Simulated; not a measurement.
Computed with an electronic-structure code, DFT PBE, scalar-relativistic, plane waves, PAW. Settings: cutoff 420 eV, Γ-centred meshes spaced at most about 0.3 Å⁻¹, and about 0.25 Å⁻¹ or finer for metals (2π included), Gaussian smearing. No spin polarisation.

All energies are static (0 K, no zero-point motion).

Question: Order these relaxed structures of Bi4O by energy, lowest first, with the energy over the lowest of them.
A.

Space group Pm-3m (No. 221). a = 5.079 Å, b = 5.079 Å, c = 5.079 Å, α = 90.00°, β = 90.00°, γ = 90.00°
```json
{"atom": "Bi", "site": "3d", "symmetry": "4/mm.m", "x": "0.5000", "y": "0.0000", "z": "0.0000"}
{"atom": "Bi", "site": "1b", "symmetry": "m-3m", "x": "0.5000", "y": "0.5000", "z": "0.5000"}
{"atom": "O", "site": "1a", "symmetry": "m-3m", "x": "0.0000", "y": "0.0000", "z": "0.0000"}
```

B.

Space group P-43m (No. 215). a = 5.172 Å, b = 5.172 Å, c = 5.172 Å, α = 90.00°, β = 90.00°, γ = 90.00°
```
atom  site  symmetry       x       y       z
  Bi    4e       .3m  0.2637  0.2637  0.2637
   O    1a      -43m  0.0000  0.0000  0.0000
```

Answer: A (0 meV/atom), B (11 meV/atom). Counting Bi atoms around O (those within 1.25 times the shortest such distance or 1.15 times the sum of covalent radii, 1.27 where that leaves under three; the shortest distance is added where it exceeds 1.18 times the sum of covalent radii): A has O 6 from 2.5 Å; B has O 4. Both come from invented guesses.

For metals, differences of a few meV/atom aren't resolved. Spin–orbit coupling, which can matter for Bi, is left out. Cells relaxed within their symmetry can be saddle points. Some types were kept out of the candidates beforehand, so the set may lack a known form.
